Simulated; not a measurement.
TiAs: equation of state with PBE

The system is TiAs.

```
CELL_PARAMETERS angstrom
3.19461 0.00000 0.00000
0.00000 3.19461 0.00000
0.00000 0.00000 3.19461
ATOMIC_POSITIONS crystal
Ti 0.50000 0.50000 0.50000
As 0.00000 0.00000 0.00000
```

The cell was built by a generator and needn't be a form met in nature.

* Program: an electronic-structure code
* Task: equation of state
* Functional: PBE
* Potentials or basis: built-in PAW
* Cutoff: 420 eV
* Density cutoff: 1680 eV
* k mesh: 8 × 8 × 8
* Occupations: fermi-dirac, width 0.05 eV
* Spin: no spin polarisation

| Property | Result |
| --- | --- |
| Equilibrium volume | 16.28 Å³/atom |
| Bulk modulus | 119 GPa |
| Pressure derivative of the bulk modulus | 4.2 |

Energy against volume, from the lowest point:
```tsv
volume (Å³/atom)	energy (meV/atom)
15.323	23.13
15.649	9.68
15.975	2.17
16.301	0.00
16.627	2.63
16.953	9.60
17.279	20.46
```

All runs of the series together: 13 s on 2 threads of Intel(R) Xeon(R) Processor @ 2.50GHz (Skylake/Cascade Lake), with other jobs on the host.
